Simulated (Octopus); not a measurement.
# CuO (Pm-3m) in Octopus: further runs

One crystal, CuO, is run at these levels: PBE, PBE+D2, PBE+D3, PBE+D3(BJ), PBE+D3M(BJ), PBE+TS; tasks: single point.

Program: Octopus 16.4. These are calculated values, not measurements. Logs are shortened: lines on timing, memory, paths and dates and some standing lists are left out, and cuts for length are marked.

### 1 The structure

Symmetry: Pm-3m, No. 221, cubic system. The conventional cell has a = 2.553 Å, b = 2.553 Å, c = 2.553 Å, α = 90.00°, β = 90.00°, γ = 90.00°. Cu (site symmetry m-3m) is surrounded by 8 O at 2.21 Å. O (site symmetry m-3m) has 8 Cu at 2.21 Å as nearest neighbours.

Measurements of this composition are mostly on another form, of space group No. 15.

### 2 Single point, PBE, 8.32 Å³/atom

inp reads:

```
CalculationMode = gs
UnitsOutput = eV_Angstrom
PeriodicDimensions = 3
ExperimentalFeatures = yes
PseudopotentialSet = pseudodojo_pbe
%LatticeParameters
 1*angstrom | 1*angstrom | 1*angstrom
%
%LatticeVectors
 2.55255061 | 0 | 0
 0 | 2.55255061 | 0
 0 | 0 | 2.55255061
%
%ReducedCoordinates
 "Cu" | 0 | 0 | 0
 "O" | 0.5 | 0.5 | 0.5
%
%Spacing
 0.11098046*angstrom | 0.11098046*angstrom | 0.11098046*angstrom
%
DerivativesOrder = 8
%KPointsGrid
 10 | 10 | 10
%
KPointsUseSymmetries = yes
XCFunctional = gga_x_pbe + gga_c_pbe
SmearingFunction = fermi_dirac
Smearing = 0.05*eV
ExtraStates = 8
Eigensolver = chebyshev_filter
ConvRelDens = 1e-6
MaximumIter = 120
```

Potentials or basis: pseudodojo_pbe (PseudoDojo 0.5, PBE).

On the command line:

```console
> OMP_NUM_THREADS=1 octopus > out.log
```

out.log:

```text
Running octopus

[... 17 lines left out ...]

****************************** Species *******************************
  Species 'Cu'
    type             : pseudopotential
    file             : 'Cu.upf'
    file format      : UPF2
    valence charge   : 19.0
    atomic number    :  29
    form on file     : kleinman-bylander
    lmax             : 2
    llocal           : -1
    projectors per l : 2
    total projectors : 6
    application form : kleinman-bylander
    orbitals         : 10
    bound orbitals   : 10

  Species 'O'
    type             : pseudopotential
    file             : 'O.upf'
    file format      : UPF2
    valence charge   : 6.0
    atomic number    :   8
    form on file     : kleinman-bylander
    lmax             : 2
    llocal           : -1
    projectors per l : 2
    total projectors : 6
    application form : kleinman-bylander
    orbitals         :  4
    bound orbitals   :  4

**********************************************************************

***************************** Symmetries *****************************
Space group No.  221
International: Pm-3m
Schoenflies: Oh^1
Info: The system has    48 symmorphic symmetries that can be used.
  Index                Rotation matrix                      Fractional translations
    1 :     1   0   0     0   1   0     0   0   1      0.000000    0.000000    0.000000
    2 :    -1   0   0     0  -1   0     0   0  -1      0.000000    0.000000    0.000000
    3 :     0   1   0    -1   0   0     0   0   1      0.000000    0.000000    0.000000
    4 :     0  -1   0     1   0   0     0   0  -1      0.000000    0.000000    0.000000
    5 :    -1   0   0     0  -1   0     0   0   1      0.000000    0.000000    0.000000
[... 290 lines left out ...]
 ediff =        2.00E+02 abs_dens =  2.19E+00 rel_dens =  8.76E-02
Matrix vector products: 1400
Converged eigenvectors: 0

#  State  KPoint  Eigenvalue [eV]  Occupation    Error
      1       1     -107.889023    2.000000   ( 2.8E-07)
      1       2     -107.888518    2.000000   ( 2.8E-05)
      1       3     -107.888013    2.000000   ( 6.9E-05)
      1       4     -107.887510    2.000000   ( 8.3E-05)
      1       5     -107.887195    2.000000   ( 9.2E-05)
      1       6     -107.886692    2.000000   ( 1.6E-04)
      1       7     -107.886190    2.000000   ( 1.1E-04)
      1       9     -107.885560    2.000000   ( 2.0E-04)
[... 23 lines left out ...]
     21       9       40.943938    0.000000   ( 3.6E-01)
     21      44       42.359494    0.000000   ( 2.4E-01)
     21      54       44.040309    0.000000   ( 2.5E-01)
     21      50       44.249825    0.000000   ( 2.8E-01)
     21      55       44.284513    0.000000   ( 2.9E-01)
     21      48       44.351484    0.000000   ( 2.6E-01)
     21      53       45.907128    0.000000   ( 2.8E-01)
     21      56       48.721083    0.000000   ( 3.0E-01)

Density of states:

-------------------%----------------------------%---------------------
-------------------%----------------------------%---------------------
-------------------%----------------------------%---------------------
-------------------%----------------------------%---------------------
-------------------%----------------------------%%--------------------
-------------------%-------------------------%--%%--------------------
-------------------%-------------------------%%-%%--------------------
%------------------%-------------------%-----%%-%%-------%%-----------
%------------------%-------------------%-----%%-%%-%-%%-%%%-%%%-------
%------------------%-------------------%----%%%-%%%%%%%%%%%%%%%%%%----
                                                 ^

Fermi energy =     2.675655 eV

**********************************************************************

*********************** SCF CYCLE ITER #    2 ************************
 etot  = -5.70204243E+03 abs_ev   =  5.00E+01 rel_ev   =  7.02E-02
 ediff =        9.44E+00 abs_dens =  2.20E+00 rel_dens =  8.79E-02
Matrix vector products: 1400
Converged eigenvectors: 0
[... 127 lines left out ...]
*********************** SCF CYCLE ITER #   13 ************************
 etot  = -5.60716113E+03 abs_ev   =  1.73E-04 rel_ev   =  2.50E-07
 ediff =        1.67E-05 abs_dens =  6.49E-06 rel_dens =  2.60E-07
Matrix vector products: 1400
Converged eigenvectors: 0

#  State  KPoint  Eigenvalue [eV]  Occupation    Error
      1       1     -111.087570    2.000000   ( 2.5E-07)
      1       2     -111.087108    2.000000   ( 8.4E-07)
      1       3     -111.086647    2.000000   ( 8.4E-07)
      1       4     -111.086185    2.000000   ( 8.4E-07)
      1       5     -111.085898    2.000000   ( 8.4E-07)
      1       6     -111.085438    2.000000   ( 8.4E-07)
      1       7     -111.084978    2.000000   ( 8.4E-07)
      1       9     -111.084402    2.000000   ( 8.4E-07)
[... 23 lines left out ...]
     21      46       37.522835    0.000000   ( 9.4E-02)
     21      44       39.186580    0.000000   ( 1.3E-01)
     21      56       39.381918    0.000000   ( 6.5E-02)
     21      55       39.762975    0.000000   ( 1.2E-01)
     21      50       39.903184    0.000000   ( 1.2E-01)
     21      48       40.388162    0.000000   ( 1.4E-01)
     21      54       40.577415    0.000000   ( 1.2E-01)
     21      53       40.661001    0.000000   ( 1.4E-01)

Density of states:

--------------------------------------------------%-------------------
-------------------%------------------------------%-------------------
-------------------%------------------------------%-------------------
-------------------%------------------------------%-------------------
-------------------%------------------------------%-------------------
-------------------%------------------------------%%------------------
-------------------%-----------------------------%%%--------%---------
%------------------%----------------------------%%%%--------%---------
%------------------%-----------------------%----%%%%--%-%---%-%%%%----
%------------------%----------------------%%----%%%%--%%%%%%%%%%%%%---
                                                   ^

Fermi energy =     1.203521 eV

**********************************************************************

Info: SCF converged in   13 iterations

** Warning:
**   Some of the states are not fully converged!

Info: Number of matrix-vector products:      18200
Info: Finished writing information to 'restart/gs'.

Octopus emitted 17 warnings.
```

static/info:

```text
**

********************** Brillouin zone sampling ***********************
Dimensions of the k-point grid      = 10 10 10
Total number of k-points            = 1000
Number of symmetry-reduced k-points = 56
[... 1339 lines left out ...]
      rel_energy =  8.08362536E-08 ( 0.00000000E+00)
      abs_dens =  6.49159721E-06 ( 0.00000000E+00)
      rel_dens =  2.59663888E-07 ( 1.00000000E-06)
      abs_evsum =  1.73490702E-04 ( 0.00000000E+00) [eV]
      rel_evsum =  2.49532005E-07 ( 0.00000000E+00)

Forces on the ions [eV/A]
 Ion                        x              y              z
   1        Cu   0.00000000E+00   0.00000000E+00   0.00000000E+00
   2         O   0.00000000E+00   0.00000000E+00   0.00000000E+00
 ----------------------------------------------------------
 Max abs force   0.00000000E+00   0.00000000E+00   0.00000000E+00
   Total force   0.00000000E+00   0.00000000E+00   0.00000000E+00
```

Run time: 2.9 min. Hardware: 1 thread of Arm Neoverse V2, shared host; peak memory 0.83 GiB.

Results:

```
Free energy            : -5607.1834 eV
Band gap on the k mesh : none (metal or under the smearing width)
```

Caveat: an odd number of electrons without spin polarisation forces a metal; a magnetic or distorted state may lie lower; the run has no spin polarisation; semilocal functionals often make such compounds metallic where correlation or magnetic order opens a gap, which also shifts bond lengths.

### 3 Single point, PBE+D2, 8.32 Å³/atom

Changes to inp since step 2:

```diff
@@ -26,2 +26,4 @@
 XCFunctional = gga_x_pbe + gga_c_pbe
+VDWCorrection = vdw_d2
+VDWD3Functional = "pbe"
 SmearingFunction = fermi_dirac
@@ -32 +34,6 @@
 MaximumIter = 120
+%Output
+ density | cube
+ elf | cube
+ potential | cube
+%
```

Potentials or basis: pseudodojo_pbe (PseudoDojo 0.5, PBE).

On the command line:

```console
> OMP_NUM_THREADS=1 octopus > out.log
```

It took 3 min on 1 thread of Arm Neoverse V2, shared host; peak memory 0.84 GiB.

The run converged. Its results:

| Item | Value |
| --- | --- |
| Free energy | -5607.8381 eV |
| Band gap on the k mesh | none (metal or under the smearing width) |

Caveat: an odd number of electrons without spin polarisation forces a metal; a magnetic or distorted state may lie lower; the run has no spin polarisation; semilocal functionals often make such compounds metallic where correlation or magnetic order opens a gap, which also shifts bond lengths; pairwise dispersion overbinds metals, which lowers pressure and volume.

### 4 Single point, PBE+D3, 8.32 Å³/atom

Changes to inp since step 3:

```diff
@@ -26,3 +26,3 @@
 XCFunctional = gga_x_pbe + gga_c_pbe
-VDWCorrection = vdw_d2
+VDWCorrection = vdw_d3_zero_damping
 VDWD3Functional = "pbe"
@@ -34,6 +34 @@
 MaximumIter = 120
-%Output
- density | cube
- elf | cube
- potential | cube
-%
```

On the command line:

```console
> OMP_NUM_THREADS=1 octopus > out.log
```

It took 3.3 min on 1 thread of Arm Neoverse V2, shared host; peak memory 0.84 GiB.

The run converged. Its results:

```
Free energy            : -5607.7608 eV
Band gap on the k mesh : none (metal or under the smearing width)
```

Caveat: an odd number of electrons without spin polarisation forces a metal; a magnetic or distorted state may lie lower; the run has no spin polarisation; semilocal functionals often make such compounds metallic where correlation or magnetic order opens a gap, which also shifts bond lengths; pairwise dispersion overbinds metals, which lowers pressure and volume.

### 5 Single point, PBE+D3(BJ), 8.32 Å³/atom

Changes to inp since step 4:

```diff
@@ -26,3 +26,3 @@
 XCFunctional = gga_x_pbe + gga_c_pbe
-VDWCorrection = vdw_d3_zero_damping
+VDWCorrection = vdw_d3_bj
 VDWD3Functional = "pbe"
@@ -34 +34,6 @@
 MaximumIter = 120
+%Output
+ density | cube
+ elf | cube
+ potential | cube
+%
```

On the command line:

```console
> OMP_NUM_THREADS=1 octopus > out.log
```

It took 3.9 min on 1 thread of Arm Neoverse V2, shared host; peak memory 0.84 GiB.

Results (log left out):

| Quantity | Value |
| --- | --- |
| Free energy | -5607.8751 eV |
| Band gap on the k mesh | none (metal or under the smearing width) |

Caveat: an odd number of electrons without spin polarisation forces a metal; a magnetic or distorted state may lie lower; the run has no spin polarisation; semilocal functionals often make such compounds metallic where correlation or magnetic order opens a gap, which also shifts bond lengths; pairwise dispersion overbinds metals, which lowers pressure and volume.

### 6 Single point, PBE+D3M(BJ), 8.32 Å³/atom

Changes to inp since step 5:

```diff
@@ -26,3 +26,3 @@
 XCFunctional = gga_x_pbe + gga_c_pbe
-VDWCorrection = vdw_d3_bj
+VDWCorrection = vdw_d3m_bj
 VDWD3Functional = "pbe"
@@ -34,6 +34 @@
 MaximumIter = 120
-%Output
- density | cube
- elf | cube
- potential | cube
-%
```

Potentials or basis: pseudodojo_pbe (PseudoDojo 0.5, PBE).

On the command line:

```console
> OMP_NUM_THREADS=1 octopus > out.log
```

Wall time 3.5 min (1 thread of Arm Neoverse V2, shared host); peak memory 0.84 GiB.

The run converged. Its results:

| Quantity | Value |
| --- | --- |
| Free energy | -5608.5514 eV |
| Band gap on the k mesh | none (metal or under the smearing width) |

Caveat: an odd number of electrons without spin polarisation forces a metal; a magnetic or distorted state may lie lower; the run has no spin polarisation; semilocal functionals often make such compounds metallic where correlation or magnetic order opens a gap, which also shifts bond lengths; pairwise dispersion overbinds metals, which lowers pressure and volume.

### 7 Single point, PBE+TS, 8.32 Å³/atom

Changes to inp since step 6:

```diff
@@ -26,4 +26,3 @@
 XCFunctional = gga_x_pbe + gga_c_pbe
-VDWCorrection = vdw_d3m_bj
-VDWD3Functional = "pbe"
+VDWCorrection = vdw_ts
 SmearingFunction = fermi_dirac
@@ -34 +33,6 @@
 MaximumIter = 120
+%Output
+ density | cube
+ elf | cube
+ potential | cube
+%
```

On the command line:

```console
> OMP_NUM_THREADS=1 octopus > out.log
```

Run time: 3.2 min. Hardware: 1 thread of Arm Neoverse V2, shared host; peak memory 0.83 GiB.

It converged, with:

* Free energy: -5607.7782 eV
* Band gap on the k mesh: none (metal or under the smearing width)

Caveat: the TS correction of this program wasn't checked against another; an odd number of electrons without spin polarisation forces a metal; a magnetic or distorted state may lie lower; the run has no spin polarisation; semilocal functionals often make such compounds metallic where correlation or magnetic order opens a gap, which also shifts bond lengths; pairwise dispersion overbinds metals, which lowers pressure and volume.

### 8 The reference run

An earlier run on the cell as given: functional PBE; potentials or basis pseudodojo_pbe (PseudoDojo 0.5, PBE); grid spacing 0.111 Å; k mesh 10 × 10 × 10; occupations fermi-dirac, width 0.05 eV; no spin polarisation.

* Band gap on the k mesh: none (metal or under the smearing width)
